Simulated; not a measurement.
The calculation used DFT PBE, scalar-relativistic, plane waves, PAW. Settings: cutoff 420 eV, Γ-centred meshes spaced at most about 0.3 Å⁻¹, and about 0.25 Å⁻¹ or finer for metals (2π included), Gaussian smearing. No spin polarisation.

All energies are static (0 K, no zero-point motion).

Compare these two cells of Sn2TeAs2, each relaxed at this level.

A.

```
Sn Te As
1.0
     4.09130    0.00000    0.00000
    -2.04565    3.54317    0.00000
     0.00000    0.00000    9.17526
Sn Te As
2 1 2
Direct
  0.00000 0.00000 0.20014
  0.33333 0.66667 0.82282
  0.00000 0.00000 0.61867
  0.33333 0.66667 0.35740
  0.66667 0.33333 0.00098
```

B.

```
Sn Te As
1.0
     8.67004    0.00000    0.00000
     0.00000    2.87053    2.90818
     0.00000   -2.87053    2.90818
Sn Te As
2 1 2
Direct
  0.19996 0.24673 0.24673
  0.80004 0.24673 0.24673
  0.50000 0.04040 0.04040
  0.14153 0.74840 0.74840
  0.85847 0.74840 0.74840
```

Question: Which would you expect to be lower, and how large is the difference?

Answer: B is lower, by 22 meV/atom. A has space group P3m1 (No. 156), 26.6 Å³/atom and no gap on its mesh; B has space group Amm2 (No. 38), 29.0 Å³/atom and no gap. Counting As or Te atoms around Sn (for each partner element, those within 1.25 times its shortest distance or 1.15 times the sum of covalent radii, where it is the nearest in units of that sum or under 1.3), A has Sn 6 and B has Sn 5. B holds As–As pairs (shortest 2.45 Å); in A the shortest As–As distance is 4.03 Å. Both come from invented guesses.

For metals, differences of a few meV/atom aren't resolved. No dispersion correction is applied, so the spacing and binding between layers, chains or molecules are poorly described (P3m1), and this can change margins and order among such cells. Spin–orbit coupling, which can matter for Te, is left out. The zero gap of P3m1 may come from the functional, which often closes small gaps. Cells relaxed within their symmetry can be saddle points.
